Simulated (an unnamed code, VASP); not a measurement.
# BeCo (BeCo in the Bh ordering) in two plane-wave programs

Aim: how closely do two programs agree when they are given the same cell, functional and k mesh? The cell is generated by rule, not measured, and may not be a known phase. The cell is taken from a series of runs on this material, whose earlier steps may have relaxed, scaled, displaced or heated it; both programs get it as it stands.

Main program and level: unnamed code; plane waves, with VASP 6.6.1 beside it; PBE.

The structure was built from a prototype and need not be the compound's stable phase.

### Step 1. Starting point

The structure is hexagonal, space group P-6m2 (No. 187). Conventional cell: a = 2.388 Å, b = 2.388 Å, c = 3.899 Å, α = 90.00°, β = 90.00°, γ = 120.00°. Be has 6 Be at 2.39 Å and 6 Co at 2.39 Å nearest. Nearest to Co lie 6 Co at 2.39 Å and 6 Be at 2.39 Å. Farther neighbours are not listed.

Coordinates:

```cif
data_structure
_symmetry_space_group_name_H-M 'P 1'
_symmetry_Int_Tables_number 1
_cell_length_a 2.3878
_cell_length_b 2.3879
_cell_length_c 3.8994
_cell_angle_alpha 90.000
_cell_angle_beta 90.000
_cell_angle_gamma 120.000
_cell_volume 19.25
loop_
_atom_site_label
_atom_site_type_symbol
_atom_site_fract_x
_atom_site_fract_y
_atom_site_fract_z
_atom_site_occupancy
Be1 Be 0.33333 0.66667 0.25000 1
Co2 Co 0.66667 0.33333 0.75000 1
```

### Step 2. VASP: relaxation of cell and atoms, PBE

The relaxed volume is the usual yardstick between codes: in a stiff, nearly cubic crystal its relative difference is about their pressure difference at one cell divided by the bulk modulus.

Lines of VASP's logs that name or quote its potential files are left out.

File INCAR:

```
SYSTEM = BeCo
  PREC = Accurate
  ENCUT = 600
  EDIFF = 1E-6
  ISMEAR = 0
  SIGMA = 0.1
  LREAL = .FALSE.
  LASPH = .TRUE.
  NELM = 150
  ALGO = Normal
  ISIF = 3
  LWAVE = .FALSE.
  LCHARG = .FALSE.
  ISPIN = 2
  MAGMOM = 0 0.87
  LORBIT = 11
  LMAXMIX = 4
  GGA = PE
  IBRION = 2
  NSW = 100
  EDIFFG = -0.005
```

File POSCAR:

```
BeCo
1.0
    2.3878500000      0.0000000000      0.0000000000
   -1.1939300000      2.0679400000      0.0000000000
    0.0000000000      0.0000000000      3.8993700000
Be Co
1 1
Direct
    0.3333333300      0.6666666700      0.2500000000
    0.6666666700      0.3333333300      0.7500000000
```

File KPOINTS:

```
regular mesh
0
G
  15 15 8
  0 0 0
```

Potentials, in the order of the species: Be and Co (PBE family, release 64).

Launch:

```
mpirun -np 1 vasp_std > vasp.out
```

Numbers of over 12 decimals in the logs are rounded to 6 here.

Log:

```text
[banner, memory and clock lines left out]
POSCAR found type information on POSCAR BeCo
 POSCAR found :  2 types and       2 ions
 LDA part: xc-table for (Slater+PW92), standard interpolation
 POSCAR, INCAR and KPOINTS ok, starting setup
 FFT: planning ... GRIDC
 FFT: planning ... GRID_SOFT
 FFT: planning ... GRID
 WAVECAR not read
 entering main loop
N       E                     dE             d eps       ncg     rms          rms(c)
DAV:   1     0.281173781759E+02    0.28117E+02   -0.56539E+03  4860   0.150E+03
DAV:   2    -0.124187876630E+02   -0.40536E+02   -0.39289E+02  4899   0.191E+02
DAV:   3    -0.133959543108E+02   -0.97717E+00   -0.96783E+00  5636   0.404E+01
DAV:   4    -0.134102337534E+02   -0.14279E-01   -0.14270E-01  6131   0.432E+00
DAV:   5    -0.134105519746E+02   -0.31822E-03   -0.31821E-03  6118   0.564E-01    0.141E+01
DAV:   6    -0.169035953225E+02   -0.34930E+01   -0.10502E+02  5297   0.152E+02    0.212E+01
DAV:   7    -0.109982517406E+02    0.59053E+01   -0.48821E+01  5794   0.874E+01    0.215E+00
DAV:   8    -0.109725501101E+02    0.25702E-01   -0.20488E-01  5308   0.586E+00    0.119E+00
DAV:   9    -0.109581236083E+02    0.14427E-01   -0.38627E-02  5617   0.270E+00    0.600E-01
DAV:  10    -0.109572104081E+02    0.91320E-03   -0.12163E-03  6087   0.433E-01    0.263E-01
DAV:  11    -0.109570844452E+02    0.12596E-03   -0.86424E-04  6228   0.330E-01    0.147E-01
DAV:  12    -0.109570667957E+02    0.17650E-04   -0.39382E-04  5873   0.220E-01    0.677E-02
DAV:  13    -0.109570940401E+02   -0.27244E-04   -0.23422E-04  5660   0.207E-01    0.497E-02
DAV:  14    -0.109570973560E+02   -0.33158E-05   -0.17378E-04  5422   0.192E-01    0.221E-02
DAV:  15    -0.109570978109E+02   -0.45491E-06   -0.93611E-06  5109   0.360E-02
   1 F= -.10957098E+02 E0= -.10951876E+02  d E =-.109571E+02  mag=     0.5923
[...]
2 F= -.11069336E+02 E0= -.11064445E+02  d E =-.112238E+00  mag=     0.2852
[...]
3 F= -.11078534E+02 E0= -.11073916E+02  d E =-.121436E+00  mag=     0.2007
[...]
4 F= -.11078858E+02 E0= -.11074350E+02  d E =-.121760E+00  mag=     0.1886
[...]
5 F= -.11093802E+02 E0= -.11089519E+02  d E =-.149444E-01  mag=     0.1137
[...]
6 F= -.11095089E+02 E0= -.11090782E+02  d E =-.162308E-01  mag=     0.1358
[...]
7 F= -.11095083E+02 E0= -.11090786E+02  d E =-.162255E-01  mag=     0.1346
       N       E                     dE             d eps       ncg     rms          rms(c)
DAV:   1    -0.110951674915E+02   -0.83968E-04   -0.12907E-03  5068   0.637E-01    0.799E-02
DAV:   2    -0.110952895239E+02   -0.12203E-03   -0.35401E-03  5508   0.864E-01    0.110E-01
DAV:   3    -0.110950904110E+02    0.19911E-03   -0.15329E-03  5543   0.569E-01    0.127E-02
DAV:   4    -0.110950889931E+02    0.14180E-05   -0.74291E-06  4984   0.342E-02    0.374E-03
DAV:   5    -0.110950888663E+02    0.12676E-06   -0.49473E-07  2565   0.811E-03
   8 F= -.11095089E+02 E0= -.11090790E+02  d E =-.565559E-05  mag=     0.1349
[... lines that VASP prints between these steps are left out, but for these:]
 ZBRENT: extrapolating
 ZBRENT: interpolating
 ZBRENT: accuracy reached
 reached required accuracy - stopping structural energy minimisation
```

Hardware: 1 MPI rank of an x86-64 processor (model not recorded), shared host.

OUTCAR, selected parts (step 2):

```text
 ion  position               nearest neighbor table
   1  0.333  0.667  0.250-   2 2.39   2 2.39   2 2.39   2 2.39   2 2.39   2 2.39
   2  0.667  0.333  0.750-   1 2.39   1 2.39   1 2.39   1 2.39   1 2.39   1 2.39

The overall configuration has the point symmetry C_3v.
 The point group associated with its full space group is D_3h.

----------------------------------------------------------------------------------------

  volume of cell :      19.2548

  direct lattice vectors                    reciprocal lattice vectors
     2.387850000  0.000000000  0.000000000     0.418786775  0.241787525  0.000000000
    -1.193930000  2.067940000  0.000000000     0.000000000  0.483573024  0.000000000
     0.000000000  0.000000000  3.899370000     0.000000000  0.000000000  0.256451683

 Following reciprocal coordinates:
            Coordinates               Weight
  0.000000  0.000000  0.000000      1.000000
  0.066667 -0.000000  0.000000      6.000000
  0.133333 -0.000000  0.000000      6.000000
  0.200000 -0.000000  0.000000      6.000000
  0.266667 -0.000000  0.000000      6.000000
  0.333333  0.000000  0.000000      6.000000
  0.400000  0.000000  0.000000      6.000000
  0.466667 -0.000000  0.000000      6.000000
  0.066667  0.066667  0.000000      6.000000
  0.133333  0.066667  0.000000     12.000000
  0.200000  0.066667  0.000000     12.000000
  0.266667  0.066667  0.000000     12.000000
[...]
6       8.8064      0.11774
      7      13.8689      0.00000
      8      13.8838      0.00000
      9      18.3039      0.00000

 k-point     7 :       0.4000    0.0000    0.0000
  band No.  band energies     occupation
      1       3.1385      1.00000
      2       5.6766      1.00000
      3       5.7801      1.00000
      4       7.4112      1.00000
      5       8.3669      1.00000
      6       9.1782      0.00000
      7      12.4588      0.00000
      8      15.2141      0.00000
      9      18.7203      0.00000

 k-point     8 :       0.4667   -0.0000    0.0000
  band No.  band energies     occupation
      1       3.8204      1.00000
      2       5.6903      1.00000
      3       5.7298      1.00000
      4       7.2795      1.00000
      5       8.3307      1.00000
      6       9.3934      0.00000
      7      11.6509      0.00000
      8      16.2802      0.00000
      9      19.2218      0.00000

 k-point     9 :       0.0667    0.0667    0.0000
  band No.  band energies     occupation
      1      -0.4792      1.00000
      2       5.6007      1.00000
      3       7.0716      1.00000
      4       7.2510      1.00000
      5       7.5120      1.00000
      6       8.7033      0.60703
      7      10.0353      0.00000
      8      16.1418      0.00000
      9      22.4560      0.00000

 [... further k-points ...]

------------------------ aborting loop because EDIFF is reached ----------------------------------------

  FORCE on cell =-STRESS in cart. coord.  units (eV):
  Direction    XX          YY          ZZ          XY          YZ          ZX
  --------------------------------------------------------------------------------------
  augment   152.80207   152.80216   157.31682    -0.00014    -0.00000    -0.00000
  -------------------------------------------------------------------------------------
  Total       -0.0015964     -0.0015964      0.0006617      0.0000000      0.0000000      0.0000000
  in kB       -0.1408971     -0.1408972      0.0584036      0.0000004      0.0000000      0.0000000
  external PRESSURE =      -0.0744636 kB  Pullay stress =       0.0000000 kB

 VOLUME and BASIS-vectors are now :
 -----------------------------------------------------------------------------
  energy-cutoff  :      600.00
  volume of cell :       18.15
      direct lattice vectors                 reciprocal lattice vectors
     2.439227444 -0.000000125 -0.000000000     0.409965882  0.236694769 -0.000000000
    -1.219618938  2.112434315  0.000000000     0.000000024  0.473387514 -0.000000000
    -0.000000000  0.000000000  3.523020157    -0.000000000 -0.000000000  0.283847368

 POSITION                                       TOTAL-FORCE (eV/Angst)
 -----------------------------------------------------------------------------------
     -0.00000      1.40829      0.88076        -0.000000     -0.000000      0.000000
      1.21961      0.70414      2.64227         0.000000      0.000000     -0.000000
 -----------------------------------------------------------------------------------
    total drift:                               -0.000019     -0.000005     -0.000000

  FREE ENERGIE OF THE ION-ELECTRON SYSTEM (eV)
  ---------------------------------------------------
  free  energy   TOTEN  =       -11.0950888663 eV

  energy  without entropy=      -11.0864917797  energy(sigma->0) =      -11.09079032

 reached required accuracy - stopping structural energy minimisation

 total charge
# of ion       s       p       d       tot
------------------------------------------
    1        0.443   0.671   0.000   1.114
    2        0.513   0.596   7.394   8.503
--------------------------------------------------
tot          0.956   1.266   7.394   9.617

 magnetization (x)
# of ion       s       p       d       tot
------------------------------------------
    1       -0.002  -0.006   0.000  -0.008
    2       -0.000  -0.004   0.151   0.147
--------------------------------------------------
tot         -0.002  -0.010   0.151   0.139

[... 15 further parts left out ...]
```

CONTCAR:

```
BeCo
   1.00000000000000
     2.4392274443050153   -0.0000001249937576   -0.0000000000000000
    -1.2196189379813127    2.1124343147898772    0.0000000000000000
    -0.0000000000000000    0.0000000000000000    3.5230201571693986
  Be              Co
     1     1
Direct
     0.3333333300000021    0.6666666699999979    0.2500000000000000
     0.6666666699999979    0.3333333300000021    0.7500000000000000
```

(Part 1 of 2 ends here.)

[Lines on the potential files, build, host, timing and source positions are cut from VASP's logs without a mark.]

[Logs are printed without paths, hosts, clocks, repeated set-up lines and the standing remarks that a program may print on its own settings, such as how far it seeks lower states.]

[Hosts, paths, dates, database ids (printed as entryN), source tags and the programs' standing remarks are cut or masked in the printed files.]

[VASP runs that did not converge can be left out without a line of their own.]
